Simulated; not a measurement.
Level of theory: DFT PBE, scalar-relativistic, plane waves, PAW. Cutoff 420 eV, Γ-centred meshes of about 0.25 Å⁻¹ or finer for metals and 0.3 Å⁻¹ for insulators (2π included), Gaussian smearing. No spin polarisation.

A search over trial structures of Al3BP4 gave this relaxed cell.

```xyz
16
Lattice="7.4313 0.0000 0.0000 0.0000 6.4330 0.0000 0.0000 0.0000 6.1194" Properties=species:S:1:pos:R:3 pbc="T T T"
Al    3.7156    5.4454    6.1051
Al    5.5550    4.3280    3.0533
Al    1.8763    4.3280    3.0533
Al    0.0000    0.9876    3.0454
Al    1.8393    2.1050    6.1131
Al    5.5920    2.1050    6.1131
B     0.0000    5.3317    6.1096
B     3.7156    1.1013    3.0499
P     0.0000    5.2838    2.0061
P     1.6424    4.3794    5.4324
P     5.7888    4.3794    5.4324
P     3.7156    5.6522    2.3728
P     3.7156    1.1492    5.0658
P     5.3581    2.0536    2.3727
P     2.0732    2.0536    2.3727
P     0.0000    0.7808    5.4326
```

Task: Does it survive phonon and random-displacement tests?

Result: As far as tested, yes. The phonons at Γ show no imaginary mode. After random moves of the atoms it relaxes back. Other q points weren't tested. The optical modes at Γ run from 116 to 643 cm⁻¹ without the long-range field that lifts LO modes in polar insulators. Al on a site of symmetry m has 4 P at 2.38–2.43 Å; Al on a site of symmetry 1 has 4 P at 2.35–2.39 Å; B has 4 P at 2.00–2.02 Å; P on a site of symmetry m has 1 B at 2.02 Å and 3 Al at 2.35–2.38 Å; 2 more sites not described.

Wall times, where recorded: PBE cell relaxation (16 atoms), 83 s on one thread; PBE phonon run, 6.2 min on 3 threads. They ran on Intel Xeon 6975P-C (Granite Rapids). Launch command of the longer: `dft run input.yaml --threads 3 --pin off --max-ram 7680MiB --backend cpu --events-out ev --progress --plain --runs-dir out`. This isn't a like-for-like benchmark. The hosts were shared with other jobs. The program was a development build.
